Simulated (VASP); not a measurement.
Runs of VASP 6.6.1 on C3ClH3. The cell holds a molecule in a box, 7 atoms: a = 14.544 Å, b = 15.044 Å, c = 15.544 Å, α = 90.00°, β = 90.00°, γ = 90.00°. 

```csv
level,potentials or basis,cutoff (eV),gap on the mesh (eV),largest force (eV/Å)
PBE+D3(BJ),"VASP PAW PBE potentials, release 64 (C, Cl, H)",520,5.22,0.06
PBE+D3,"VASP PAW PBE potentials, release 64 (C, Cl, H)",400,5.22,(b)
rev-vdW-DF2,"VASP PAW PBE potentials, release 64 (C, Cl, H)",400,(a),0.17
LDA,"VASP PAW LDA potentials, release 64 (C, Cl, H)",400,5.14,0.73
PBE+D4,"VASP PAW PBE potentials, release 64 (C, Cl, H)",400,5.22,0.03
```

Alike in all rows: task single point; no spin polarisation; cell as given; k mesh 1 × 1 × 1; smearing gaussian 0.01 eV.

Problem. Fill in the values left out.

Solution. (a) 5.20; (b) 0.02.

Caveats: the standard files for N, O and F lose accuracy on very short bonds; the PAW data sets were made with another functional, which shifts forces and pressure a little (some runs).

A k mesh can miss the band edges.

Not every run made on this cell is shown here.

Wall times with 7 atoms in the input: LDA single point, 34 s; PBE+D3 single point, 47 s; PBE+D4 single point, 48 s; PBE+D3(BJ) single point, 72 s; rev-vdW-DF2 single point, 11 min. They ran on 4 MPI ranks of Intel Xeon 6975P-C (Granite Rapids). This isn't a like-for-like benchmark. The hosts were shared with other jobs, which can slow a run.
